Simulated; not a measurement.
What a trial cell of CrB4 relaxes into

Level of theory: DFT PBE, scalar-relativistic, plane waves, PAW. Cutoff 420 eV, Γ-centred k mesh, Gaussian smearing, collinear spin, first started from parallel moments.

The start puts CrB4 on the sites of a reported SrGa4 cell (I4/mmm, No. 139), with Cr in place of Sr, B in place of Ga, at a guessed volume.

```
CELL_PARAMETERS angstrom
-1.57201 1.57201 3.79270
1.57201 -1.57201 3.79270
1.57201 1.57201 -3.79270
ATOMIC_POSITIONS crystal
Cr 0.00000 0.00000 0.00000
B 0.75000 0.25000 0.50000
B 0.25000 0.75000 0.50000
B 0.38299 0.38299 0.00000
B 0.61701 0.61701 0.00000
```

Cell and atoms relax at zero pressure; the relaxation can't lower the symmetry of the start. After a coarse first stage the cell is made exact in the group found at 0.06 Å.

The zero of energy is the elements' standard structures at the same level; no fitted shifts are applied.

Problem. Which crystal results?

Solution. It keeps I4/mmm (No. 139). Conventional cell: a = 2.977 Å, c = 7.828 Å. Cr is coordinated by 8 B at 2.28 Å and 8 B at 2.46 Å; B on Wyckoff site d (2 atoms of the primitive cell) has 4 B at 1.84 Å and 4 B at 2.10 Å; around B on Wyckoff site e (2 atoms of the primitive cell) lie 5 B at 1.77–1.84 Å and 4 Cr at 2.28 Å.

Space group I4/mmm (No. 139). a = 2.977 Å, b = 2.977 Å, c = 7.828 Å, α = 90.00°, β = 90.00°, γ = 90.00°
```
atom site symmetry x y z
  Cr    2a     4/mmm  0.0000  0.0000  0.0000
   B    4d      -4m2  0.0000  0.5000  0.2500
   B    4e       4mm  0.0000  0.0000  0.3872
```

Problem. What are its volume, energy, gap and moment?

Solution. The volume per atom is 6.94 Å³ and the density is 4.56 g/cm³. The energy over the elements is 0.34 eV/atom, the gap on the 18×18×18 mesh is 0 eV (a metal) and the net moment per atom is 0.36 μB. The largest site moment is 1.54 μB.

The final run used a 18×18×18 mesh on its 5-atom cell and 0.10 eV smearing. The k mesh leaves about 4 meV/atom of noise in metals. Symmetry constrained the relaxation, so the result can be a saddle point. The steps took roughly 4 core-minutes in all.